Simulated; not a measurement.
## CSiHF (chair-type functionalised monolayer): the band gap by level of theory

All numbers come from a PAW code. The calculation is spin-unpolarised, and the structure need not be a phase that has been made.

Structure: a free-standing chair-type functionalised monolayer of CSiHF, at its r2SCAN minimum. In-plane lattice: a = 3.104 Å, b = 3.104 Å, γ = 120.0°; thickness between the outer nuclei 3.24 Å. Around C lie 1 H at 1.10 Å and 3 Si at 1.88 Å; around Si lie 1 F at 1.58 Å and 3 C at 1.88 Å; around H lie 1 C at 1.10 Å; around F lie 1 Si at 1.58 Å.

Relaxed lattice by functional, symmetry kept:
```csv
functional,k mesh,a (Å),thickness (Å)
PBE,12×12×1,3.130,3.26
r2SCAN,12×12×1,3.104,3.24
PBEsol,12×12×1,3.110,3.26
LDA,12×12×1,3.083,3.24
HSE06,6×6×1,3.107,3.24
```

On this one geometry the levels give:
```json
{"level": "LDA", "k mesh": "12×12×1", "gap (eV)": "3.56", "kind": "direct", "edges": "Γ", "least direct gap (eV)": "3.56", "rough cost": "12 core-seconds"}
{"level": "PBE", "k mesh": "12×12×1", "gap (eV)": "3.49", "kind": "direct", "edges": "Γ", "least direct gap (eV)": "3.49", "rough cost": "16 core-seconds"}
{"level": "r2SCAN", "k mesh": "12×12×1", "gap (eV)": "4.17", "kind": "direct", "edges": "Γ", "least direct gap (eV)": "4.17", "rough cost": "28 core-seconds"}
{"level": "r2SCANh", "k mesh": "6×6×1", "gap (eV)": "4.67", "kind": "direct", "edges": "Γ", "least direct gap (eV)": "4.67", "rough cost": "4 core-minutes"}
{"level": "HSE06", "k mesh": "6×6×1", "gap (eV)": "4.38", "kind": "direct", "edges": "Γ", "least direct gap (eV)": "4.38", "rough cost": "3 core-minutes"}
{"level": "PBE0", "k mesh": "6×6×1", "gap (eV)": "5.01", "kind": "direct", "edges": "Γ", "least direct gap (eV)": "5.01", "rough cost": "3 core-minutes"}
{"level": "Hartree-Fock", "k mesh": "6×6×1", "gap (eV)": "8.08", "kind": "direct", "edges": "Γ", "least direct gap (eV)": "8.08", "rough cost": "6 core-minutes"}
```
PBE: smearing of 0.02 eV; the others have fixed occupations.
Wave cutoffs: 420 eV, 500 eV (r2SCAN, r2SCANh).
Costs come from shared machines and give only the order; PBE's includes the band path. The runs had 4 threads of Arm Neoverse V2, with other jobs on the host.

HSE06 gives a direct gap of 4.38 eV at Γ.

r2SCAN covers 76 % of the step from PBE to HSE06, while HSE06 needs about 7 times r2SCAN's rough cost (on a coarser mesh). Among these functionals the gap stays direct.
